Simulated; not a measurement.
# Two states of MnCl$_{2}$

```
Mn Cl
1.0
     5.89637    0.00000    0.00000
     0.00000    5.89637    0.00000
     0.00000    0.00000    3.87599
Mn Cl
2 4
Direct
  0.00000 0.00000 0.00000
  0.50000 0.50000 0.50000
  0.30400 0.30400 0.00000
  0.69600 0.69600 0.00000
  0.80400 0.19600 0.50000
  0.19600 0.80400 0.50000
```

Single point with PBE, with U_eff = 2.02 eV on Mn d (all-electron-ortho-atomic projectors). Cutoff 420 eV, PAW datasets, 4×4×6 Γ-centred k mesh, fermi-dirac filling (width 0.1 eV).

State A: Mn1 up, Mn2 up (collinear spin). State B: Mn1 up, Mn2 down (collinear spin).

Task: Compare the two self-consistent states.

Result: State B is lower by 16.5 meV an atom at zero smearing.

```json
{"state": "A", "free energy (meV/atom)": "16.5", "largest moment in a small sphere (μB)": "4.45", "net moment (μB/cell)": "10.00", "gap on mesh (eV)": "2.56", "pressure (GPa)": "2.2", "largest force (eV/Å)": "0.06"}
{"state": "B", "free energy (meV/atom)": "0.0", "largest moment in a small sphere (μB)": "4.41", "net moment (μB/cell)": "0.00", "gap on mesh (eV)": "3.15", "pressure (GPa)": "1.6", "largest force (eV/Å)": "0.08"}
```

Origin: a known structure type with other elements, at an estimated volume, so it need not be a known compound.

Of two timed runs behind this (inputs of 6 atoms), the shorter took 67 s of wall time and the longer 78 s, on one thread (processor not recorded). The program was a development build.
